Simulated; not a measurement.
The calculation used DFT PBE, scalar-relativistic, plane waves, PAW. Cutoff 420 eV, Γ-centred meshes of about 0.25 Å⁻¹ or finer for metals and 0.3 Å⁻¹ for insulators (2π included), Gaussian smearing. No spin polarisation.

A search over trial structures of Au2S3 gave this relaxed cell.

Space group Fmm2 (No. 42). a = 7.334 Å, b = 11.859 Å, c = 6.115 Å, α = 90.00°, β = 90.00°, γ = 90.00°
```json
{"atom": "S", "site": "4a", "symmetry": "mm2", "x": "0.0000", "y": "0.0000", "z": "0.3449"}
{"atom": "S", "site": "8c", "symmetry": "m..", "x": "0.0000", "y": "0.3682", "z": "0.0768"}
{"atom": "Au", "site": "8b", "symmetry": "..2", "x": "0.2500", "y": "0.2500", "z": "0.5302"}
```

Question: Does it survive phonon and random-displacement tests?

Answer: As far as tested, yes. The phonons on a 2×2×2 q mesh of the computed 5-atom cell show no imaginary mode. After random moves of the atoms it relaxes back. The optical modes at Γ run from 55 to 453 cm⁻¹ without the long-range field that lifts LO modes in polar insulators, and the highest mode on the mesh lies at 455 cm⁻¹. S on a site of symmetry mm2 is surrounded by 2 S at 2.11 Å; S on a site of symmetry m is surrounded by 1 S at 2.11 Å and 2 Au at 2.33 Å; Au has 2 S at 2.33 Å.

Spin–orbit coupling, which can matter for Au, is left out.

Wall-clock times, where recorded: PBE cell relaxation (5 atoms), 83 s on one thread; PBE phonon run, 18 min on 3 threads. They ran on Arm Neoverse V1. Launch command of the longer: `dft run input.yaml --threads 3 --pin off --max-ram 7680MiB --backend cpu --events-out ev --progress --plain --runs-dir out`. This isn't a like-for-like benchmark. The hosts were shared, so the times are rough. The program was a development build.
